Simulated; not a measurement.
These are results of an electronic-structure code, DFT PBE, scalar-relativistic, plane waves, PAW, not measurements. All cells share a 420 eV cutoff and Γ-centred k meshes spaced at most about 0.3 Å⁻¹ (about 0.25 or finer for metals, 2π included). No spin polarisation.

All energies are static (0 K, no zero-point motion).

Two forms of HfAl5N6 were relaxed alike.

A.

Space group P4/mmm (No. 123). a = 2.979 Å, b = 2.979 Å, c = 12.509 Å, α = 90.00°, β = 90.00°, γ = 90.00°
| atom | site | symmetry | x | y | z |
| --- | --- | --- | --- | --- | --- |
| Hf | 1a | 4/mmm | 0.0000 | 0.0000 | 0.0000 |
| Al | 2h | 4mm | 0.5000 | 0.5000 | 0.1815 |
| Al | 2g | 4mm | 0.0000 | 0.0000 | 0.3414 |
| Al | 1d | 4/mmm | 0.5000 | 0.5000 | 0.5000 |
| N | 2g | 4mm | 0.0000 | 0.0000 | 0.1830 |
| N | 2h | 4mm | 0.5000 | 0.5000 | 0.3410 |
| N | 1b | 4/mmm | 0.0000 | 0.0000 | 0.5000 |
| N | 1c | 4/mmm | 0.5000 | 0.5000 | 0.0000 |

B.

Space group Cmmm (No. 65). a = 4.237 Å, b = 12.403 Å, c = 4.233 Å, α = 90.00°, β = 90.00°, γ = 90.00°
```
atom  site  symmetry       x       y       z
  Hf    2d       mmm  0.0000  0.0000  0.5000
  Al    4i       m2m  0.5000  0.3295  0.0000
  Al    4j       m2m  0.0000  0.3327  0.5000
  Al    2b       mmm  0.5000  0.0000  0.0000
   N    2c       mmm  0.5000  0.0000  0.5000
   N    2a       mmm  0.0000  0.0000  0.0000
   N    4j       m2m  0.0000  0.1767  0.5000
   N    4i       m2m  0.5000  0.1651  0.0000
```

Task: Which arrangement of the elements on these sites is preferred, and by what margin?

Result: A is lower, by 81 meV/atom. The two share one framework of sites and differ in which element sits where. A has Hf and Al ordered on rock salt sites, space group P4/mmm (No. 123), 9.3 Å³/atom and no gap on its mesh; B has Hf and Al ordered on rock salt sites, space group Cmmm (No. 65), 9.3 Å³/atom and no gap. Counting N atoms around Al and Hf (those within 1.25 times the shortest such distance or 1.15 times the sum of covalent radii, 1.27 where that leaves under three), A and B both have Hf 6, Al 6. In A, Hf has 4 N at 2.11 Å, 2 N at 2.29 Å, 4 Hf at 2.98 Å and 8 Al at 3.10 Å; Al on a site of symmetry 4mm has 5 N at 2.00–2.11 Å, 1 N at 2.27 Å, 8 Al at 2.91–2.98 Å and 4 Hf at 3.10 Å; N on a site of symmetry 4mm has 1 Al at 1.98 Å, 4 Al at 2.11 Å and 1 Hf at 2.29 Å; 5 more sites not described. In B, Hf is surrounded by 6 N at 2.12–2.19 Å and 12 Al at 2.97–2.99 Å; around Al on a site of symmetry m2m lie 6 N at 2.04–2.12 Å, 10 Al at 2.89–2.99 Å and 2 Hf at 2.99 Å; N on a site of symmetry mmm has 4 Al at 2.07–2.12 Å and 2 Hf at 2.12 Å; 5 more sites not described. Both come from invented guesses. The lowest form computed isn't among them: it has Hf and Al ordered on rock salt sites, space group P-3m1 (No. 164), 9.0 Å³/atom and lies 68 meV/atom below the best shown.

Spin–orbit coupling, which can matter for Hf, is left out. Cells relaxed within their symmetry can be saddle points.
